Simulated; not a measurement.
Level of theory: DFT PBE, scalar-relativistic, plane waves, PAW. Settings: cutoff 420 eV, Γ-centred meshes spaced at most about 0.3 Å⁻¹ (2π included), Gaussian smearing. No spin polarisation in the final relaxations.

Temperature and zero-point effects are left out.

Two forms of LiBH₄ were relaxed alike.

1.

```
Li B H
1.0
    -2.12949    2.12949    2.87985
     2.12949   -2.12949    2.87985
     2.12949    2.12949   -2.87985
Li B H
1 1 4
Direct
  0.00000 0.00000 0.00000
  0.25000 0.75000 0.50000
  0.93612 0.49276 0.16997
  0.23384 0.06388 0.55664
  0.50724 0.67721 0.44336
  0.32279 0.76616 0.83003
```

2.

```
Li B H
1.0
     4.23089    0.00000    0.00000
     0.08172    4.26335    0.00000
     0.18514    0.21672    5.77435
Li B H
2 2 8
Direct
  0.94101 0.05029 0.99830
  0.52198 0.47957 0.49890
  0.01349 0.50048 0.72728
  0.49201 0.99436 0.27310
  0.22132 0.32822 0.80732
  0.53523 0.97714 0.48216
  0.07074 0.77109 0.76896
  0.58474 0.24811 0.19318
  0.75414 0.42397 0.80911
  0.20966 0.96816 0.24564
  0.01781 0.47882 0.51617
  0.63788 0.77979 0.17988
```

Question: Which would you expect to be lower, and how large is the difference?

Answer: Cell 2 is lower, by 7 meV/atom. Cell 1 has space group I-4 (No. 82), 8.7 Å³/atom and a gap of 6.04 eV on its mesh; cell 2 has space group P1 (No. 1), 8.7 Å³/atom and a gap of 6.10 eV. Counting H atoms around B and Li (those within 1.25 times the shortest such distance or 1.15 times the sum of covalent radii; a slash parts the counts of unlike sites), cell 1 has Li 4, B 4 and cell 2 has Li 6/8, B 4. Both come from invented guesses. The part of the Crystallography Open Database at hand lists LiBH4 in space groups No. 40, 62, 186; no cell shown has one of them.

Kohn–Sham gaps at this level usually fall short of measured ones. With hydrogen, zero-point motion can shift such differences by 10 meV/atom or more. Cells relaxed within their symmetry can be saddle points. The P1 cell of LiBH4 came from shaking the I-4 one.

Timing: of two of the runs behind this (PBE cell relaxation; inputs of 6 to 12 atoms), the shorter needed 4.5 s of wall time and the longer 40 s, on 4 threads of Arm Neoverse N1. Launch command: `dft run input.yaml --threads 4 --pin off --max-ram 8192MiB --backend cpu --events-out ev --progress --plain --runs-dir out`. The hosts were shared, and the program was a development build.
